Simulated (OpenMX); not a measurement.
## ZrB: single point with PBE

ZrB:

```
Zr B
1.0
     3.21566    0.00000    0.00000
     0.00000    3.26288    0.00000
     0.00000    0.00000    2.86266
Zr B
1 1
Direct
  0.00000 0.50000 0.14302
  0.50000 0.00000 0.76847
```

The cell was built by a generator and needn't be a form met in nature.

```json
{
 "Program": "OpenMX 3.8.5",
 "Task": "single point",
 "Functional": "PBE",
 "Potentials or basis": "OpenMX 2013 PBE set, Zr7.0-s3p2d2, B7.0-s2p2d1, grid cutoff 400 Ry",
 "k mesh": "7 × 7 × 7",
 "Occupations": "fermi-dirac, width 0.05 eV",
 "Spin": "no spin polarisation",
 "Mixing scheme": "rmm-diisk",
 "SCF threshold": "1e-08 Ha",
 "Solver": "band",
 "Max SCF cycles": "100"
}
```

```yaml
Pressure: -6.6 GPa
Largest_force: 0.436 eV/Å
Band_gap_on_the_k_mesh: none (metal or under the smearing width)
Mulliken_charges: Zr +0.14; B -0.14 e
```

Forces on the atoms (eV/Å):
```
Zr   0.000  0.000  0.436
B    0.000  0.000 -0.434
```

Levels at points of the mesh, in eV from the Fermi level:
| k point | band 6 | band 7 | band 8 | band 9 | band 10 | band 11 |
| --- | --- | --- | --- | --- | --- | --- |
| (0.00, 0.00, 0.00) | -1.93 | -1.60 | 1.69 | 1.89 | 3.50 | 5.02 |

Run time: 89 s on 1 thread of Arm Neoverse V1, on a shared host, peak memory 0.72 GiB.

Caveat: Mulliken charges move with the basis; the basis of atomic orbitals isn't converged, which shifts pressures, moduli and gaps.
